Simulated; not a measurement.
All numbers below come from DFT PBE, scalar-relativistic, plane waves, PAW. All cells share a 420 eV cutoff and Γ-centred k meshes spaced about 0.3 Å⁻¹ or finer (0.25 for metals, 2π included). Collinear spin where magnetic atoms keep a moment.

Temperature and zero-point effects are left out.

Compare these two cells of Fe₃N₂, each relaxed at this level.

A. (ferromagnetic moments up to 2.7 μB)

```xyz
5
Lattice="2.9277 0.0000 0.0000 -1.4639 2.5355 0.0000 0.0000 0.0000 6.2824" Properties=species:S:1:pos:R:3 pbc="T T T"
Fe    0.0000    0.0000    0.0000
Fe    0.0000    1.6903    4.2040
Fe    1.4639    0.8452    2.0784
N     0.0000    1.6903    1.3914
N     1.4639    0.8452    4.8910
```

B. (ferromagnetic moments up to 0.3 μB)

```xyz
5
Lattice="2.2449 1.2961 2.4884 -2.2449 1.2961 2.4884 0.0000 -2.5922 2.4884" Properties=species:S:1:pos:R:3 pbc="T T T"
Fe    0.7360   -1.2748    3.7327
Fe    0.7360    1.2748    3.7327
Fe   -1.4720    0.0000    3.7327
N     0.0000    0.0000    2.3881
N     0.0000    0.0000    5.0772
```

Question: Which form is favoured at zero pressure, and by what margin per atom?

Answer: B is lower, by 95 meV/atom. A has space group P-3m1 (No. 164), 9.3 Å³/atom and no gap on its mesh; B has space group R32 (No. 155), 8.7 Å³/atom and no gap. Counting N atoms around Fe (those within 1.25 times the shortest such distance or 1.15 times the sum of covalent radii; a slash parts the counts of unlike sites), A has Fe 3/6 and B has Fe 4. The denser one is the lower, and pressure would at first widen the difference. Both come from trial cells of a structure search.

The magnetic state reached may not be the lowest. Cells relaxed within their symmetry can be saddle points. Some types were kept out of the candidates beforehand, so the set may lack a known form.

Wall time of the runs, where recorded: PBE cell relaxation (2 runs, 5 atoms), 5.3 to 6.2 min each on one thread; PBE phonon run, 28 min on 3 threads. They ran on Arm Neoverse V1. Launch command of the longest: `dft run input.yaml --threads 3 --pin off --max-ram 7680MiB --backend cpu --events-out ev --progress --plain --runs-dir out`. Each time covers all that its run computed. The hosts were shared with other jobs. The program was a development build.
